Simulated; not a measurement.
Theory: DFT PBE, scalar-relativistic, plane waves, PAW. Settings: cutoff 420 eV, Γ-centred meshes spaced at most about 0.3 Å⁻¹, and about 0.25 Å⁻¹ or finer for metals (2π included), Gaussian smearing. Collinear spin in cells that started with moments and kept them past the coarse steps, no spin elsewhere.

Temperature and zero-point effects are left out. All come from trial cells, and lower structures may exist.

Problem. Which of these relaxed structures of BiRuO₄ is the lowest in energy?
A. Space group F-43m (No. 216), cubic, a = 6.651 Å. Around Bi lie 12 O at 2.76 Å and 4 Ru at 2.88 Å; Ru has 12 O at 2.76 Å and 4 Bi at 2.88 Å; O has 6 O at 2.34–2.36 Å, 3 Ru at 2.76 Å and 3 Bi at 2.76 Å.
B. Space group P6/mmm (No. 191), hexagonal, a = 4.624 Å, c = 5.191 Å. Around Bi lie 2 Ru at 2.60 Å and 12 O at 2.76 Å; Ru has 2 Bi at 2.60 Å and 12 O at 3.28 Å; O is surrounded by 1 O at 1.39 Å, 3 O at 2.67 Å, 3 Bi at 2.76 Å, 3 O at 3.01 Å and 3 Ru at 3.28 Å.

Solution. B. It has space group P6/mmm (No. 191); the next, A, with space group F-43m (No. 216), lies 296 meV/atom higher. Largest moments: B 1.9 μB, A 2.3 μB. Counting O atoms around Bi and Ru (those within 1.25 times the shortest such distance or 1.15 times the sum of covalent radii; the shortest distance is added where it is long for a bond), the lowest has Bi 12 from 2.8 Å, Ru 12 from 3.3 Å and the next has Bi 12 from 2.8 Å, Ru 12 from 2.8 Å. The lowest holds O–O pairs (shortest 1.39 Å, as in peroxide); in the next the shortest O–O distance is 2.34 Å. Even the lowest lies +0.75 eV/atom against the elements.

These runs have no spin–orbit coupling, which can matter for Bi. Another magnetic order may lie lower. Cells relaxed within their symmetry can be saddle points. Some types were kept out of the candidates beforehand, so the set may lack a known form.

Cost: of two of the runs behind this (PBE cell relaxation; inputs of 6 atoms), the shorter took 76 s of wall time and the longer 3.5 min, on one thread of Intel Xeon Platinum 8488C (Sapphire Rapids). Launch command: `dft run input.yaml --threads 1 --pin off --max-ram 2560MiB --backend cpu --events-out ev --progress --plain --runs-dir out`. The hosts were shared with other jobs. The program was a development build.
